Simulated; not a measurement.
**Relaxation: ZrGaSnH**

The command:

```bash
dft run input.yaml --threads 2 --pin off --max-ram 3584MiB --backend cpu --events-out ev --progress --plain --runs-dir out
```

Input:

```yaml
crystal:
  lattice:
    - [4.156522, 0.0, 0.0]
    - [-2.078261, 3.599658, 0.0]
    - [0.0, 0.0, 4.813255]
  atoms:
    - { symbol: Zr, position: [0.0, 0.0, 0.0] }
    - { symbol: Sn, position: [0.3333, 0.6667, 0.4521] }
    - { symbol: H, position: [0.6667, 0.3333, 0.9366] }
    - { symbol: Ga, position: [0.6667, 0.3333, 0.6006] }
  symmetry: { tolerance: 0.0003 }
kpoints:
  mp_grid: { grid: [8, 8, 6], shift: [0, 0, 0] }
magnetization:
  spin_polarized: false
scf:
  occupations: { method: fermi_dirac }
  lower_state_search: "off"
hamiltonian:
  pseudopotentials: { kind: paw }
  xc: r2scan
basis:
  ecutwfc: 500
  fft_grid_basis: typed
relax:
  max_steps: 40
  cell: { p_target: 5.0 }
  f_tol: 0.03
output:
  forces: true
  stress: true
  eigenvalues: true
  bader: true
  populations: true
  elf: true
  write_potential: true
  volumetric_format: npy
  dos:
    e_range: [-12, 8]
    de: 0.05
    projected: { site_lists: { Ga: [Ga], H: [H], Sn: [Sn], Zr: [Zr] } }
  write_density: true
checkpoint:
  read: saved_state
```

Origin of the cell: a known structure type with other elements, at an estimated volume, so it need not be a known compound.

The smearing width isn't typed, so it takes its default of 0.1 eV.

The saved state is a converged single point of the same cell.

Steps («new basis» is an SCF on plane waves selected anew at the same cell):

```csv
step,ΔH (meV/atom),max force component (eV/Å),P (GPa),volume (Å³),SCF iterations,step was
1,0.0,1.653,0.38,72.02,8,accepted
2,-125.8,0.902,6.18,65.96,8,accepted
3,-169.7,0.703,7.37,64.97,8,accepted
4,-196.0,0.337,4.45,66.72,8,accepted
5,-223.6,0.256,5.18,66.25,7,accepted
6,-238.6,0.154,5.52,66.10,8,accepted
7,-242.3,0.096,5.32,66.31,8,accepted
8,-259.2,0.417,5.56,66.28,9,accepted
9,-317.7,0.482,6.26,65.40,8,accepted
10,-396.4,0.260,7.45,64.07,8,accepted
11,-456.5,0.268,7.87,63.22,8,accepted
12,-485.1,0.225,6.58,63.41,8,accepted
13,-467.5,1.052,3.50,64.70,8,rejected
14,-489.0,0.116,4.17,64.50,12,accepted
15,-489.7,0.009,5.00,63.98,6,accepted
16,-513.5,0.015,6.68,63.98,9,new basis
17,-520.0,0.011,5.42,64.68,7,accepted
18,-520.7,0.010,4.95,64.97,6,accepted
19,-520.8,0.004,5.00,64.95,5,accepted
20,-520.9,0.004,5.00,64.95,7,new basis
```

The starting structure.

Space group P3m1 (No. 156); the run's cell has a = 4.157 Å, b = 4.157 Å, c = 4.813 Å, α = 90.00°, β = 90.00°, γ = 120.00°. Shortest distances: Ga–H 1.62 Å, H–Zr 2.42 Å, Ga–Sn 2.50 Å, Ga–Zr 3.07 Å, Sn–Zr 3.24 Å, H–Sn 3.35 Å.

The relaxed structure.

Space group P3m1 (No. 156); the run's cell has a = 3.268 Å, b = 3.268 Å, c = 7.025 Å, α = 90.00°, β = 90.00°, γ = 120.00°. Shortest distances: H–Zr 1.96 Å, Ga–H 2.75 Å, H–Sn 2.75 Å, Ga–Zr 2.92 Å, Ga–Sn 2.95 Å, Sn–Zr 3.15 Å.

```
CELL_PARAMETERS angstrom
3.26751 0.00000 0.00000
-1.63375 2.82974 0.00000
0.00000 0.00000 7.02461
ATOMIC_POSITIONS crystal
Zr 0.00000 0.00000 0.96874
Sn 0.33333 0.66667 0.32742
H 0.66667 0.33333 0.04228
Ga 0.66667 0.33333 0.65087
```

- Enthalpy lowered by: 520.9 meV/atom
- Volume change: -9.81 %
- Final pressure: 5.00 GPa
- Relaxation steps listed: 20

Caveats: no moments, though an odd count or open d shells may carry them; the relaxation held the start's symmetry, so the end may be a saddle point.

It ran for 5.6 min on 2 threads of Arm Neoverse V2 (shared host), peak memory 0.6 GiB, from a saved density.
